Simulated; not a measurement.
Method: DFT PBE, scalar-relativistic, plane waves, PAW. Settings: cutoff 420 eV, Γ-centred meshes spaced at most about 0.3 Å⁻¹, and about 0.25 Å⁻¹ or finer for metals (2π included), Gaussian smearing. No spin polarisation.

These are static total energies at zero pressure.

**Question.** Which of these relaxed structures of Ge₅P is the lowest in energy?
A.

```cif
data_structure
_symmetry_space_group_name_H-M 'P6/mmm'
_symmetry_Int_Tables_number 191
_cell_length_a 5.2261
_cell_length_b 5.2261
_cell_length_c 5.2116
_cell_angle_alpha 90.000
_cell_angle_beta 90.000
_cell_angle_gamma 120.000
_cell_volume 123.27
loop_
_atom_site_label
_atom_site_type_symbol
_atom_site_symmetry_multiplicity
_atom_site_Wyckoff_symbol
_atom_site_fract_x
_atom_site_fract_y
_atom_site_fract_z
_atom_site_occupancy
Ge1 Ge 2 c 0.33333 0.66667 0.00000 1
Ge2 Ge 3 g 0.50000 0.00000 0.50000 1
P1 P 1 a 0.00000 0.00000 0.00000 1
```

B.

```cif
data_structure
_symmetry_space_group_name_H-M 'I4/mmm'
_symmetry_Int_Tables_number 139
_cell_length_a 7.3060
_cell_length_b 7.3060
_cell_length_c 5.2011
_cell_angle_alpha 90.000
_cell_angle_beta 90.000
_cell_angle_gamma 90.000
_cell_volume 277.62
loop_
_atom_site_label
_atom_site_type_symbol
_atom_site_symmetry_multiplicity
_atom_site_Wyckoff_symbol
_atom_site_fract_x
_atom_site_fract_y
_atom_site_fract_z
_atom_site_occupancy
Ge1 Ge 8 h 0.75669 0.75669 0.00000 1
Ge2 Ge 2 b 0.00000 0.00000 0.50000 1
P1 P 2 a 0.00000 0.00000 0.00000 1
```

**Answer.** B. The other, A, lies 112 meV/atom higher. Forms: B I4/mmm; A P6/mmm. Counting Ge atoms around P (those within 1.25 times the shortest such distance or 1.15 times the sum of covalent radii, 1.27 where that leaves under three; a plus sign parts nearer from farther groups; the shortest distance is added where it exceeds 1.18 times the sum of covalent radii): B has P 6; A has P 6+12 from 3.0 Å. B holds Ge–Ge bonds in all directions (shortest 2.60 Å); A holds Ge–Ge nets (shortest 2.61 Å). Both come from invented guesses. The lowest form computed isn't among them: it has space group P-6m2 (No. 187), 20.2 Å³/atom and lies 199 meV/atom below the best shown. Even the lowest of the cells shown lies +0.47 eV/atom against the elements.

Cells relaxed within their symmetry can be saddle points. Some structure types and database cells were kept out of the candidates from the start, so a known form may be missing.
